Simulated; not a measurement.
# ThP (rocksalt): a single-point run

The task is a single-point run on ThP (rocksalt). The structure is shown as the input types it.

Program: an electronic-structure code. Level of theory: DFT LDA, scalar-relativistic, plane waves, PAW. These are calculated values, not measurements.

4 further runs of the same task are left out: 4 set aside as unsound or not needed.

## (1) The structure to begin with

It takes space group Fm-3m (No. 225, cubic). Conventional cell: a = 5.775 Å, b = 5.775 Å, c = 5.775 Å, α = 90.00°, β = 90.00°, γ = 90.00°. Th (site symmetry m-3m) has 6 P at 2.89 Å as nearest neighbours. P (site symmetry m-3m) has 6 Th at 2.89 Å as nearest neighbours.

Structure file:

```cif
data_structure
_symmetry_space_group_name_H-M 'Fm-3m'
_symmetry_Int_Tables_number 225
_cell_length_a 5.7748
_cell_length_b 5.7748
_cell_length_c 5.7748
_cell_angle_alpha 90.000
_cell_angle_beta 90.000
_cell_angle_gamma 90.000
_cell_volume 192.58
loop_
_atom_site_label
_atom_site_type_symbol
_atom_site_symmetry_multiplicity
_atom_site_Wyckoff_symbol
_atom_site_fract_x
_atom_site_fract_y
_atom_site_fract_z
_atom_site_occupancy
Th1 Th 4 b 0.50000 0.00000 0.00000 1
P1 P 4 a 0.00000 0.00000 0.00000 1
```

## (2) The calculation

Input file input.yaml:

```yaml
crystal:
  lattice:
    - [0.0, 2.8873878098, 2.8873878098]
    - [2.8873878098, 0.0, 2.8873878098]
    - [2.8873878098, 2.8873878098, 0.0]
  atoms:
    - { symbol: Th, position: [0.5, 0.5, 0.5] }
    - { symbol: P, position: [0.0, 0.0, 0.0] }
basis:
  ecutwfc: "50 eV"
  ecutrho_ratio: 4
kpoints:
  mp_grid: { grid: [10, 10, 10] }
hamiltonian:
  xc: lda
scf:
  occupations: { method: gaussian, width: 0.05 }
  max_iter: 75
output:
  forces: true
  stress: true
```

Started as:

```bash
$ dft run input.yaml --threads 4 --pin off --max-ram 4096MiB --backend cpu --events-out ev --progress --plain --runs-dir out
```

Output, cut to the lines that bear on the results:

```text
Warning: basis.ecutwfc = 50 eV is below the records' recommended 420 eV, and the density's cutoff is lower with it unless basis.ecutrho_ratio is high enough to keep the records' density cutoff: compare with a run at a higher cutoff
Warning: basis.ecutrho_ratio = 4 (ecutrho = 200 eV) is below the records' recommended 1680 eV
Warning: RAYON_NUM_THREADS=4 ignored (pool sized by the plan → 4); use --threads N
[...]
Pseudopotentials: kind: paw
Pseudopotential: Th, paw, valence charge 12, recommended cutoff 420 eV (normal), Th.paw
Pseudopotential: P, paw, valence charge 5, recommended cutoff 420 eV (normal), P.paw
Functional definition: SPW92
[...]
Crystal: 2 atoms, lattice volume = 48.144 Å³
Basis set: ecut = 50 eV, 51 PW (Γ)
Bands: 13, of which v1, the nominal top of the filled ones, is band 9 counted from 1 (8 counted from 0)
Symmetry: 48 space group operations
Space group: Fm-3m (ITA 225), of the structure as read, at distance tolerance 3.6e-5 Å
k-points: 47 of 1000
[...]
SCF iter   1: F=—  HF=-13553.963964 eV  |F-HF|=—  |Δ(HF+E_count)|=         —  Δρ=1.47e-1  dr2=9.73e0  ethr=1.77e-3  ⟨swp⟩=1.0  Hψ=1852  notcnv=0
[...]
SCF iter   7: F=-13548.416081 eV  HF=-13548.416081 eV  |F-HF|=0.00e0  |Δ(HF+E_count)|=   1.31e-9  Δρ=2.18e-7  dr2=2.01e-11  ethr=5.03e-11  ⟨swp⟩=1.1  Hψ=1934  notcnv=0
[...]
SCF converged after 7 iterations
Free energy (F): -13548.416081 eV
[...]
E sigma→0 (E₀):  -13548.415202 eV
Entropy (-TS):   -0.001758 eV (-0.879 meV/atom)
Fermi energy:    15.493033 eV
[...]
--- Forces (eV/Å), atoms counted from 1 ---
  atom   1  Th     0.00000000    -0.00000000     0.00000000
  atom   2  P     -0.00000000     0.00000000    -0.00000000
[...]
--- Stress (GPa, compression-positive) ---
       12.394458      -0.000000      -0.000000
       -0.000000      12.394458       0.000000
        0.000000       0.000000      12.394458
  P = ⅓ Tr σ = 12.3945 GPa (123.945 kbar)
```

Wall time 0.55 s (4 threads of Arm Neoverse N1, shared host); peak memory 0.32 GiB.

## (3) A second look at the input

The program finished normally, with warnings (cutoff below recommended). Its log warns: «basis.ecutwfc = 50 eV is below the records' recommended 420 eV ...»

In the input, basis.ecutwfc is 50 eV. The basis cutoff is far too low: the plane waves can't represent the orbitals near the cores. The potentials' recommended cutoff is 420 eV.

To check: set basis.ecutwfc to 420.

## (4) Second run, to compare

Other changes include scf.max_iter, output requests.

Changes to input.yaml since step 2:

```diff
@@ -9,3 +9,3 @@
 basis:
-  ecutwfc: "50 eV"
+  ecutwfc: 420
   ecutrho_ratio: 4
@@ -17,3 +17,2 @@
   occupations: { method: gaussian, width: 0.05 }
-  max_iter: 75
 output:
@@ -21 +20,2 @@
   stress: true
+  eigenvalues: true
```

Started as:

```bash
$ dft run input.yaml --threads 4 --pin off --max-ram 4096MiB --backend cpu --events-out ev --progress --plain --runs-dir out
```

Excerpt of the output:

```text
[...]
Basis set: ecut = 420 eV, 941 PW (Γ)
[...]
k-points: 47 of 1000
[...]
SCF iter   1: F=—  HF=-13601.464929 eV  |F-HF|=—  |Δ(HF+E_count)|=         —  Δρ=3.65e-3  dr2=4.70e-3  ethr=1.77e-3  ⟨swp⟩=5.8  Hψ=3337  notcnv=0
preconditioner: auto → Kerker (q_TF=auto, 2.294 Å⁻¹)  [metal: Δε(μ)=0.017 eV  Ē_g=11.226 eV  σ=0.050 eV  W_gap=0.19  n_scr=14 (ndim 8)  ℏωp=20.7 eV  f_vac=0.000  D(μ)=1.83/eV (n_scr^D=14)]
SCF iter   2: F=—  HF=-13601.462788 eV  |F-HF|=—  |Δ(HF+E_count)|=   2.14e-3  Δρ=1.94e-3  dr2=1.24e-3  ethr=2.76e-5  ⟨swp⟩=3.0  Hψ=1552  notcnv=0  defer=13
[...]
SCF iter   5: F=-13601.462416 eV  HF=-13601.462416 eV  |F-HF|=2.18e-8  |Δ(HF+E_count)|=   3.06e-7  Δρ=1.07e-5  dr2=5.24e-8  ethr=1.19e-8  ⟨swp⟩=1.6  Hψ=768  notcnv=0  defer=13
SCF iter   6: F=-13601.462416 eV  HF=-13601.462416 eV  |F-HF|=2.12e-9  |Δ(HF+E_count)|=   6.37e-9  Δρ=2.53e-6  dr2=3.90e-9  ethr=3.08e-10  ⟨swp⟩=5.0  Hψ=3172  notcnv=0
[...]
SCF converged after 6 iterations
Free energy (F): -13601.462416 eV
[...]
E sigma→0 (E₀):  -13601.461291 eV
[...]
Fermi energy:    13.350541 eV
[...]
  P = ⅓ Tr σ = -0.0007 GPa (-0.007 kbar)
[...]
```

Run time: 1.3 s. Hardware: 4 threads of Arm Neoverse N1, shared host; peak memory 0.41 GiB.

```tsv
run	ending	energy change	pressure (GPa)	gap (eV)	force (eV/Å)	cycles	time
first try	converged	+26.52 eV/atom	12.4	0.00	0.00	7	0.55 s
second try	converged	0	0.0	0.00	0.00	6	1.3 s
```

## (5) Results

```
                           quantity                      value
                          first try    converged, 7 SCF cycles
                 fault in the input         cutoff far too low
                         second try    converged, 6 SCF cycles
energy (zero set by the potentials)             -13601.4624 eV
                           pressure                   0.00 GPa
                    gap on the mesh  none (metal on this mesh)
                      largest force                 0.000 eV/Å
```

What this shows: Both runs converge, but the first lies +26.52 eV/atom from the second; on mending, the pressure goes from 12.4 to 0.0 GPa. The second, on usual settings, is the one to trust of the two, though its own convergence isn't tested here.
